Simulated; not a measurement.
## Where the states of EuAs lie

Space group F-43m (No. 216). a = 6.718 Å, b = 6.718 Å, c = 6.718 Å, α = 90.00°, β = 90.00°, γ = 90.00°
| atom | site | symmetry | x | y | z |
| --- | --- | --- | --- | --- | --- |
| Eu | 4a | -43m | 0.0000 | 0.0000 | 0.0000 |
| As | 4d | -43m | 0.2500 | 0.2500 | 0.7500 |

The runs use the primitive cell with vectors (0.000, 3.359, 3.359), (3.359, 0.000, 3.359), (3.359, 3.359, 0.000) Å, to which the k mesh refers.

The structure is cubic, space group F-43m (No. 216). The conventional cell has a = 6.718 Å, b = 6.718 Å, c = 6.718 Å, α = 90.00°, β = 90.00°, γ = 90.00°. Eu (site symmetry -43m) has 4 As at 2.91 Å as nearest neighbours. Around As (site symmetry -43m) lie 4 Eu at 2.91 Å.

The structure comes from a relaxation in the same program, started in the zincblende type, and has space group F-43m. Whether it is a known phase or the ground state wasn't checked.

Where the f shell is localised, expect the real compound to differ from this run without U.

Other magnetic orders may lie lower; this is the state that the run reached.

No spin–orbit coupling, which matters for the heavy atoms here.

Method: DFT, PBE, all-electron LAPW, scalar-relativistic.

Settings: a Γ-centred 9×9×9 k mesh, Fermi–Dirac smearing of 0.05 eV, basis error target 1 meV/atom, spin-polarised from start moments Eu1 7 μB, ending with a cell moment of 6.02 μB.

States per eV and cell, averaged over 0.4 eV, from -1.8 to 3.6 eV, with energies (bin centres) from the Fermi level; empty bins are left out. The partial columns, the largest 4 alone, are projections on Löwdin-orthogonalised atomic shells (those that the program's projection atoms carry: the occupied ones and, for some elements, an empty d or f shell; other empty shells have no column), summed over atoms of an element and both spins. Weights on diffuse s and p shells depend on that basis and aren't pure angular character.

| E (eV) | spin-up | spin-down | Eu 4f | As 4p | Eu 5d | Eu 6s |
| --- | --- | --- | --- | --- | --- | --- |
| -1.7 | 0.55 | 0.72 | 0.04 | 0.74 | 0.32 | 0.15 |
| -1.3 | 1.91 | 1.74 | 0.20 | 2.26 | 0.64 | 0.45 |
| -0.9 | 2.56 | 1.10 | 0.91 | 1.90 | 0.76 | 0.04 |
| -0.5 | 14.86 | 3.12 | 13.79 | 3.04 | 1.01 | 0.05 |
| -0.1 | 3.73 | 0.81 | 2.14 | 1.67 | 0.62 | 0.05 |
| 0.3 | 1.38 | 0.00 | 0.43 | 0.75 | 0.17 | 0.00 |
| 1.9 | 0.49 | 0.00 | 0.00 | 0.01 | 0.42 | 0.01 |
| 2.3 | 0.62 | 0.62 | 0.01 | 0.05 | 1.03 | 0.04 |
| 2.7 | 0.69 | 0.73 | 0.05 | 0.08 | 1.08 | 0.10 |
| 3.1 | 0.64 | 0.78 | 0.12 | 0.08 | 0.99 | 0.13 |
| 3.5 | 2.10 | 1.48 | 0.42 | 0.25 | 2.47 | 0.23 |

Task: Where is the centre of the filled Eu 4f states between -14 eV and the top of the filled states?

Result: -0.46 eV from the Fermi level.

The run behind this (2 atoms in its input) took 1.7 min of wall time on one thread (processor not recorded). The program was a development build.
